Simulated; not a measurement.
Level of theory: DFT PBE, scalar-relativistic, plane waves, PAW. All cells share a 420 eV cutoff and Γ-centred k meshes spaced about 0.3 Å⁻¹ or finer (0.25 for metals, 2π included). No spin polarisation.

Relaxed structures of BW2, with energies over the first row. Coordination counts B atoms around W (those within 1.25 times the shortest such distance or 1.15 times the sum of covalent radii, 1.27 where that leaves under three).

```
#                        form       sites  V (Å³/atom)  coordination  ΔE (meV/atom)
1  cadmium iodide type, P-3m1  B 1a; W 2d         13.1           W 3              0
2        marcasite type, Pnnm  B 2a; W 4g         13.2           W 3             48
```

A further structure, relaxed alike:

```
CELL_PARAMETERS angstrom
-1.39905 1.39905 4.91840
1.39905 -1.39905 4.91840
1.39905 1.39905 -4.91840
ATOMIC_POSITIONS crystal
B 0.00000 0.00000 0.00000
W 0.63345 0.63345 0.00000
W 0.36655 0.36655 0.00000
```

Task: Where does it fall in the ranking, and at what energy?

Result: It is the highest, 383 meV/atom above row 1, with space group I4/mmm (No. 139) and 12.8 Å³/atom. Counting B atoms around W, this cell has W 4 and row 1 has W 3. Around B lie 8 W at 2.37 Å and 4 B at 2.80 Å; W is surrounded by 4 B at 2.37 Å, 1 W at 2.63 Å, 4 W at 2.80 Å and 4 W at 3.03 Å.

Spin–orbit coupling, which can matter for W, is left out. With atoms moved at random, row 1 came back. Row 2 and the further cell had no clear such test and can be saddle points. The part of the Crystallography Open Database at hand lists BW2 in space group No. 140, which no cell shown has.

Wall time of the runs, where recorded: PBE cell relaxation (3 runs, 3 to 6 atoms), 52 s to 3.7 min each on one thread; PBE phonon run, 7.4 min on 3 threads. They ran on Intel Xeon Platinum 8375C (Ice Lake). Launch command of the longest: `dft run input.yaml --threads 3 --pin off --max-ram 7680MiB --backend cpu --events-out ev --progress --plain --runs-dir out`. Each time covers all that its run computed. The hosts were shared with other jobs. The program was a development build.
